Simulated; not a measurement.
# Two states of BeNiGeI₃

```
CELL_PARAMETERS angstrom
5.66517 -0.02989 -0.03273
-0.02989 5.49149 0.04902
-0.03273 0.04902 5.88876
ATOMIC_POSITIONS crystal
Ge 0.98413 0.01388 0.95634
Ni 0.48929 0.53348 0.51229
I 0.53581 0.97518 0.00889
I 0.99198 0.50213 0.03273
I 0.97779 0.03279 0.53329
Be 0.51397 0.03439 0.49528
```

The numbers come from plane-wave PAW DFT: PBE, with U_eff = 4.2 eV on Ni d (all-electron-ortho-atomic projectors), 420 eV, 3×4×3 Γ-centred k points, tetrahedron occupations. Nothing was relaxed. The cell carries a charge of -1 e on a uniform background.

State A: no moments (no spin polarisation). State B: Ni2 up (collinear spin).

Problem. Compare the two self-consistent states.

Solution. State B is lower by 187.8 meV an atom at zero smearing.

```
state  free energy (meV/atom)  largest moment in a small sphere (μB)  net moment (μB/cell)  gap on mesh (eV)  pressure (GPa)  largest force (eV/Å)
    A                   187.8                                   0.00                  0.00             metal             n/a                  2.13
    B                     0.0                                   1.01                  1.11             metal             n/a                  2.00
```

Origin: a cell with a point defect, so it need not be a known compound. Caveats: empty levels are not fully converged; the k mesh is coarse if the cell is a metal; atoms or cell far from equilibrium; charged cell with a uniform background; forces and stress under tetrahedra may miss the slope of the energy.

Timing: of two timed runs behind this (inputs of 6 atoms), the shorter took 99 s of wall time and the longer 4 min, on one thread (processor not recorded). The program was a development build.
